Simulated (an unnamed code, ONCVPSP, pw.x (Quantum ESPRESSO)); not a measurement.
W: does the ONCV potential hold in the solid?

tungsten, optimised norm-conserving Vanderbilt (ONCV), made with ONCVPSP 4.0.1.1 (patched build) (LDA (Perdew-Wang 92), scalar-relativistic). Core [Kr] 4d10 4f14, reference 5s2 5p6 5d4 6s2. Waves: 5s+6s: rc 1.40 bohr, ncon 3, nbas 6, qcut 7.6 1/bohr, 2 projectors; 5p: rc 1.80 bohr, ncon 3, nbas 6, qcut 8.5 1/bohr, 2 projectors, debl 3.9 Ha; 5d: rc 2.10 bohr, ncon 3, nbas 8, qcut 8.4 1/bohr, 2 projectors, debl 1.9 Ha. Local part: polynomial inside 1.15 bohr (lpopt 3, dvloc0 0 Ha). Core correction: polynomial model core, fcfact 0.3.

Atomic tests: cutoffs needed: 24 Ha and 27 Ha (the cutoffs (Ha) at which the residual kinetic energy of the hardest occupied pseudo-wave falls to 1 and 0.1 mHa per electron); ghost test: no bound ghost flagged; GHOST(+) flagged for s at 231.5 eV; largest excitation error: -29 meV (all-electron minus pseudo) for 5s2 5p6 5d3 6s0, out of 4 test configurations.

Crystal test: bcc W in pw.x 7.5, no spin, 15³ k-points, Fermi–Dirac smearing 0.01 Ry, cutoffs 65/260 Ry. The reference is all-electron LAPW (unnamed code) with the same functional, mesh and smearing; V0 and B0 come from Birch–Murnaghan fits to the pressures at five volumes. Errors are pseudo minus all-electron; Δ is the rms difference of the E(V) curves that follow from these fits, minima aligned, over ±6 % about the mean V0. Mesh and smearing are coarse, so the numbers serve the comparison and aren't converged zero-temperature values; the lattice is a test structure that the element need not adopt.

All-electron: a0 = 3.136 Å (V0 = 15.41 Å³/atom), B0 = 332.7 GPa.

Problem. How far does the potential miss the all-electron equation of state?

Solution. mean pressure error (GPa): -4.45; a0 (Å): 3.121; a0 error (%): -0.45; B0 error (%): +0.1; Δ (meV/atom): 15.2.

```tsv
V (Å³/atom)	P all-electron (GPa)	P pseudo (GPa)
14.659	18.54	13.15
15.044	8.50	3.64
15.430	-0.34	-4.73
15.816	-8.12	-12.10
16.201	-14.96	-18.59
```

Problem. At the middle volume, how do free energy and pressure move when the wave cutoff is lowered (ecutrho kept at four times it)?

Solution.

```json
{"cutoff (Ry)": "29", "shift of F (meV/atom)": "+3915.6", "shift of P (GPa)": "-110.68"}
{"cutoff (Ry)": "39", "shift of F (meV/atom)": "+747.3", "shift of P (GPa)": "-38.24"}
{"cutoff (Ry)": "52", "shift of F (meV/atom)": "+34.8", "shift of P (GPa)": "-3.51"}
```

The run at the middle volume (120 k-points, 7 iterations) took about 38 s on one core of a shared host (Neoverse-N1, 64 threads, 124 GiB, load 61).
